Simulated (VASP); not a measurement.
## VASP 6.6.1 run: YN

INCAR

```
EDIFF = 1E-5
LASPH = .TRUE.
NSW = 0
SIGMA = 0.01
LWAVE = .FALSE.
LCHARG = .FALSE.
NELM = 120
IBRION = -1
ENCUT = 520
PREC = Accurate
ISIF = 2
LREAL = .FALSE.
NBANDS = 15
GGA = CA
ISMEAR = 0
```

KPOINTS

```
KPOINTS created by Atomic Simulation Environment
0
Gamma
10 10 10
0 0 0
```

POSCAR

```
Y  N
 1.0000000000000000
     0.0000000000000000    2.4480481424659373    2.4480481424659373
     2.4480481424659373    0.0000000000000000    2.4480481424659373
     2.4480481424659373    2.4480481424659373   -0.0000000000000000
 Y   N
   1   1
Cartesian
 -0.0000000000000000 -0.0000000000000000 -0.0000000000000000
  2.4480481424659368  2.4480481424659368  2.4480481424659368
```

The recommended LDA PAW datasets give the neutral cell 16 valence electrons.

Command

```
mpirun -np 1 vasp_std
```

Question: How does this run end, and what does it give?

Answer: It converged. Results: gap between bands v and c on the k mesh 0.10 eV; least direct gap on the k mesh 0.48 eV; pressure -7.6 GPa. Band v is the last that the valence electrons fill when counted band by band, and c is the next.

OSZICAR

```
N       E                     dE             d eps       ncg     rms          rms(c)
DAV:   1     0.493360477180E+02    0.49336E+02   -0.83290E+03  1434   0.107E+03
DAV:   2    -0.207918049470E+02   -0.70128E+02   -0.63474E+02  1919   0.223E+02
DAV:   3    -0.234734227923E+02   -0.26816E+01   -0.26651E+01  1770   0.359E+01
DAV:   4    -0.235141374506E+02   -0.40715E-01   -0.40707E-01  1684   0.462E+00
DAV:   5    -0.235147268062E+02   -0.58936E-03   -0.58935E-03  1739   0.474E-01    0.314E+01
DAV:   6    -0.202376930245E+02    0.32770E+01   -0.89710E+00  1473   0.242E+01    0.344E+01
DAV:   7    -0.199143018010E+02    0.32339E+00   -0.53896E-01  1768   0.582E+00    0.240E+01
DAV:   8    -0.198858320611E+02    0.28470E-01   -0.28518E-01  2036   0.441E+00    0.813E+00
DAV:   9    -0.198552164286E+02    0.30616E-01   -0.34591E-02  1823   0.199E+00    0.133E+00
DAV:  10    -0.198550819559E+02    0.13447E-03   -0.53969E-03  1529   0.635E-01    0.447E-01
DAV:  11    -0.198550171195E+02    0.64836E-04   -0.49937E-04  1753   0.156E-01    0.316E-01
DAV:  12    -0.198549949241E+02    0.22195E-04   -0.38972E-05  1704   0.497E-02    0.407E-02
DAV:  13    -0.198549952573E+02   -0.33326E-06   -0.75137E-07   747   0.814E-03
   1 F= -.19854995E+02 E0= -.19854995E+02  d E =-.813224E-14
```

On sound settings LDA gives a gap of 0.10 eV on its mesh and a pressure of -7.6 GPa for the intended cell.

The VASP run behind this (2 atoms in its input) took 21 s of wall time on one MPI rank of Intel Xeon Platinum 8488C. The host was shared, so the time is rough.
